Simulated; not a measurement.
Is this structure of CsNbF$_{6}$ stable?

Atoms and cell were relaxed at zero pressure (17.2 % in volume from the start). The relaxed cell:

```
Cs Nb F
1.0
     4.11581    2.37626    2.82102
    -4.11581    2.37626    2.82102
     0.00000   -4.75253    2.82102
Cs Nb F
1 1 6
Direct
  0.50000 0.50000 0.50000
  0.00000 0.00000 0.00000
  0.23809 0.24570 0.91487
  0.91487 0.23809 0.24570
  0.24570 0.91487 0.23809
  0.76191 0.75430 0.08513
  0.08513 0.76191 0.75430
  0.75430 0.08513 0.76191
```

Space group R-3 (No. 148); conventional cell a = 8.232 Å, b = 8.232 Å, c = 8.463 Å, α = 90.00°, β = 90.00°, γ = 120.00°.

Computed with plane-wave PAW DFT: PBE, 420 eV cutoff, 4×4×4 Γ-centred mesh, fermi-dirac occupations of width 0.100 eV. Spin: none; no U, no spin-orbit coupling.

Question: Where does it lie against the elements?

Answer: -3.200 eV an atom at 0 K against the elements' lowest computed crystals and the free molecules of gases, with no empirical correction.

Question: Is it stable against splitting into other phases?

Answer: Against the table of rival phases, relaxed alike, its height over the hull falls in the band under 25 meV an atom.

The start was: a known structure type with other elements put in, at an estimated volume. An invented cell need not be a known compound.

Caveats: differences under 20 meV an atom lie within the error of meshes and cutoff; the relaxation keeps the start's symmetry, so a distorted cell may lie lower.

Timing: the run behind this (8 atoms in its input) needed 2.9 min of wall time on 2 threads (processor not recorded). Command: `dft run input.yaml --threads 2 --pin off --max-ram 2560MiB --backend cpu --events-out ev --progress --plain --runs-dir out`. The program was a development build.
